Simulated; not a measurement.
# Ionic part of the dielectric constant of ZnH2O2, mode by mode

The calculation used DFT PBE+D3(BJ), scalar-relativistic, plane waves, PAW. Cutoff 420 eV, 12×12×12 k-points (Γ-centred), fixed occupations. No spin polarisation. Phonons by linear response, acoustic sum rule imposed.

Space group R-3m (No. 166), trigonal, a = 3.206 Å, c = 14.332 Å. Around Zn lie 6 O at 2.12 Å; H is surrounded by 1 O at 0.97 Å; around O lie 1 H at 0.97 Å and 3 Zn at 2.12 Å.

It was reached by relaxing an invented guess, and it needn't be the stable form of this composition.

The primitive cell has V = 42.52 Å³ and ε∞,xx = 3.417. Each polar mode adds Δε = (4.92064×10⁷/V)·S/ν² along x, with S its oscillator strength in e²/amu, ν in cm⁻¹ and V in Å³.

Problem. From these modes, find each Δε and ε0,xx.
```tsv
ν (cm⁻¹)	S_xx (e²/amu)
219.85	0.1151
419.68	0.517
```

Solution.
```json
{"ν (cm⁻¹)": "219.85", "Δε": "2.76"}
{"ν (cm⁻¹)": "419.68", "Δε": "3.40"}
```

The sum is 6.16, so ε0,xx = 9.58; the run's tensor has 9.57.

Problem. Where do the longitudinal modes lie for a wave vector along x?

Solution. At 252.17, 612.35 cm⁻¹. The Lyddane–Sachs–Teller product Π(ν_LO/ν_TO)² = 2.80 agrees with ε0/ε∞ = 2.80.

Timing: the PBE+D3(BJ) phonon run behind this took 9.8 min of wall time on one thread of Arm Neoverse V1, with a peak memory of 1.6 GiB. Launch command: `dft run input.yaml --threads 1 --pin off --max-ram 2560MiB --backend cpu --events-out ev --progress --plain --runs-dir out`. The host was shared, so the time is rough. The program was a development build.
